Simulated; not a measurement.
## CuO under changes of volume

One of the cells (9.643 Å³/atom); the others are scaled copies at fixed shape and fractional positions:

```
CELL_PARAMETERS angstrom
2.83633 0.00000 0.00000
-1.41816 2.45633 0.00000
0.00000 0.00000 2.76811
ATOMIC_POSITIONS crystal
Cu 0.00000 0.00000 0.00000
O 0.66667 0.33333 0.50000
```

Measurements of this composition are mostly on another form, of space group No. 15.

```yaml
Program: an electronic-structure code
Functional: PBE
Potentials_or_basis: JTH PAW
Cutoff: "1380 eV (not typed: the program's choice for these potentials)"
k_mesh: 11 × 11 × 10
Occupations: fermi-dirac, width 0.05 eV
Spin: no spin polarisation
```

```csv
volume (Å³/atom),energy over the lowest point (meV/atom),pressure (GPa)
9.064,18.98,11.7
9.257,7.73,7.2
9.450,1.59,3.2
9.643,0.00,-0.3
9.836,?,?
10.028,8.54,-6.4
10.221,17.82,-8.9
```

What does the run at 9.836 Å³/atom give?

Energy over the lowest point 2.46 meV/atom; pressure -3.5 GPa.

Worked out: A Birch-Murnaghan fit of order 3 (a polynomial in V^(-2/3)) to the other rows has its minimum at 9.62 Å³/atom with B0 = V·E''(V) = 170 GPa and B' = 4.8 at fixed shape and positions, which overstates the stiffness. It gives 2.48 meV/atom at 9.836 Å³/atom, against the run's 2.46, and -dE/dV = -3.6 GPa, against -3.5.

Energies are extrapolated to zero smearing.

Caveats: an odd number of electrons without spin polarisation forces a metal; a magnetic or distorted state may lie lower; the run has no spin polarisation.

Timing: 7 timed runs behind this (PBE single point; inputs of 2 atoms) took 6.9 to 10 s of wall time each (median 7.3 s), on 2 threads of Arm Neoverse V1. Launch command: `dft run input.yaml --threads 2 --pin off --max-ram 5632MiB --backend cpu --events-out ev --progress --plain --runs-dir out`. The hosts were shared with other jobs. The program was a development build.
